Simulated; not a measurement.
A single layer of AlPF$_{2}$ after relaxation (a trial structure of the chair type):

```
Al P F
1.0
     3.97264    0.00000    0.00000
    -1.98632    3.44041    0.00000
     0.00000    0.00000   32.00000
Al P F
1 1 2
Direct
  0.33333 0.66667 0.51252
  0.66667 0.33333 0.48926
  0.33333 0.66667 0.56435
  0.66667 0.33333 0.43824
```

The calculation used DFT PBE+D3(BJ), scalar-relativistic, plane waves, PAW. Settings: cutoff 420 eV, Γ-centred mesh 9×9×1 on the computed 4-atom cell, Gaussian smearing of 0.02 eV; no spin polarisation. The sheet is isolated along c (Coulomb cut-off).

```
Band gap on the sampled k points                  : 1.37 eV
Least direct gap                                  : 1.38 eV (the gap is direct)
Ionisation potential from the Kohn-Sham band edge : 8.28 eV (top face), 6.54 eV (bottom face)
Electron affinity from the Kohn-Sham band edge    : 6.91 eV (top face), 5.16 eV (bottom face)
Bader charges (e)                                 : Al1 2.24, P2 -0.61, F3 -0.84, F4 -0.78
```

Run time: the PBE+D3(BJ) single point behind this (4 atoms in its input) needed 2.5 min of wall time on one thread (processor not recorded). The program was a development build.
